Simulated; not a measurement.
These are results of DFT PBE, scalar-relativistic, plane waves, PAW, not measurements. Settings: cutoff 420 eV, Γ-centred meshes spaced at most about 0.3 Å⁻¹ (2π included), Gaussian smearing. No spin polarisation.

All energies are static (0 K, no zero-point motion).

Two relaxed structures of Mg₃ZnS₄:

A.

Space group I4/mmm (No. 139). a = 5.206 Å, b = 5.206 Å, c = 10.385 Å, α = 90.00°, β = 90.00°, γ = 90.00°
| atom | site | symmetry | x | y | z |
| --- | --- | --- | --- | --- | --- |
| Mg | 4d | -4m2 | 0.0000 | 0.5000 | 0.2500 |
| Mg | 2b | 4/mmm | 0.5000 | 0.5000 | 0.0000 |
| Zn | 2a | 4/mmm | 0.0000 | 0.0000 | 0.0000 |
| S | 4c | mmm. | 0.0000 | 0.5000 | 0.0000 |
| S | 4e | 4mm | 0.0000 | 0.0000 | 0.2456 |

B.

Space group Pm-3m (No. 221). a = 5.202 Å, b = 5.202 Å, c = 5.202 Å, α = 90.00°, β = 90.00°, γ = 90.00°
```tsv
atom	site	symmetry	x	y	z
Mg	3d	4/mm.m	0.0000	0.0000	0.5000
Zn	1b	m-3m	0.5000	0.5000	0.5000
S	3c	4/mm.m	0.5000	0.5000	0.0000
S	1a	m-3m	0.0000	0.0000	0.0000
```

Question: Which arrangement of the elements on these sites is preferred, and by what margin?

Answer: They are level within the accuracy (under 1 meV/atom apart). The two share one framework of sites and differ in which element sits where. A has Mg and Zn ordered on rock salt sites, space group I4/mmm (No. 139), 17.6 Å³/atom and a gap of 0.95 eV on its mesh; B has Mg and Zn ordered on rock salt sites, space group Pm-3m (No. 221), 17.6 Å³/atom and a gap of 0.11 eV. Counting S atoms around Mg and Zn (those within 1.25 times the shortest such distance or 1.15 times the sum of covalent radii), A and B both have Mg 6, Zn 6. In A, Mg on a site of symmetry -4m2 is surrounded by 6 S at 2.60 Å; Zn is surrounded by 6 S at 2.55–2.60 Å; S on a site of symmetry mmm is surrounded by 4 Mg at 2.60 Å and 2 Zn at 2.60 Å; 2 more sites not described. In B, Mg is surrounded by 6 S at 2.60 Å; Zn has 6 S at 2.60 Å; S on a site of symmetry 4/mmm has 2 Zn at 2.60 Å and 4 Mg at 2.60 Å; 1 more site not described. Both come from invented guesses. Shaken at random and relaxed again, B came back. The lowest form computed isn't among them: it has Mg and Zn ordered on zinc blende sites, space group P-43m (No. 215), 22.4 Å³/atom and lies 66 meV/atom below the best shown. Checks on B: no imaginary mode at Γ (other wave vectors untested).

Kohn–Sham gaps at this level usually fall short of measured ones. Cells without such a test can be saddle points.
